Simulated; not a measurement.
Computed with an electronic-structure code, DFT PBE, scalar-relativistic, plane waves, PAW. All cells share a 420 eV cutoff and Γ-centred k meshes spaced at most about 0.3 Å⁻¹ (about 0.25 or finer for metals, 2π included). No spin polarisation.

Each guess is relaxed in cell and atoms at zero pressure, on a coarse mesh first where it starts far from rest and then on a converged one. The steps can't lower the symmetry of the start, but it can rise. Energies are static (0 K, no zero-point motion).

Two unrelaxed guesses for ScAlC2N2:

Guess 1.

Space group P-1 (No. 2). a = 3.710 Å, b = 4.136 Å, c = 7.544 Å, α = 75.29°, β = 77.83°, γ = 78.23°
| atom | site | symmetry | x | y | z |
| --- | --- | --- | --- | --- | --- |
| Sc | 1f | -1 | 0.5000 | 0.0000 | 0.5000 |
| Al | 1a | -1 | 0.0000 | 0.0000 | 0.0000 |
| C | 2i | 1 | 0.8185 | 0.3630 | 0.8185 |
| N | 2i | 1 | 0.7052 | 0.5896 | 0.7052 |

Guess 2.

Space group P-1 (No. 2). a = 4.038 Å, b = 4.075 Å, c = 6.421 Å, α = 72.14°, β = 72.77°, γ = 88.74°
```
atom  site  symmetry       x       y       z
  Sc    1a        -1  0.0000  0.0000  0.0000
  Al    1h        -1  0.5000  0.5000  0.5000
   C    2i         1  0.1961  0.1961  0.1961
   N    2i         1  0.3096  0.3096  0.3096
```

**Question.** Which guess leads to the lower structure, and by how much?

**Answer.** Guess 1 ends lower, by 46 meV/atom. Guess 1: P-1 at 18.0 Å³/atom → C2/m at 10.7 Å³/atom; Guess 2: P-1 at 16.0 Å³/atom → C2/m at 10.6 Å³/atom. The shortest distance is 1.29 Å (C–N) in the end of guess 1 and 1.29 Å (C–N) in the end of guess 2. End of guess 1. Conventional cell: a = 7.640 Å, b = 3.267 Å, c = 5.481 Å, β = 110.1°. Sc is surrounded by 4 N at 2.23 Å, 2 C at 2.42 Å, 4 C at 2.85 Å and 4 Al at 3.19 Å; Al has 2 N at 1.90 Å, 4 C at 2.25 Å, 2 C at 3.03 Å, 4 N at 3.06 Å and 4 Sc at 3.19 Å; C has 1 N at 1.29 Å, 2 Al at 2.25 Å and 1 Sc at 2.42 Å; N has 1 C at 1.29 Å, 1 Al at 1.90 Å and 2 Sc at 2.23 Å. End of guess 2. Conventional cell: a = 7.712 Å, b = 3.056 Å, c = 5.509 Å, β = 100.2°. Sc is surrounded by 2 N at 2.30 Å, 4 C at 2.33 Å, 2 C at 3.00 Å, 2 Sc at 3.06 Å and 4 Al at 3.15 Å; Al has 4 N at 2.05 Å, 2 C at 2.16 Å, 2 N at 3.02 Å, 4 C at 3.02 Å, 2 Al at 3.06 Å and 4 Sc at 3.15 Å; C has 1 N at 1.29 Å, 1 Al at 2.16 Å and 2 Sc at 2.33 Å; N has 1 C at 1.29 Å, 2 Al at 2.05 Å and 1 Sc at 2.30 Å.

Cells without such a test can be saddle points. Shaken at random and relaxed again, the end of guess 2 came back.
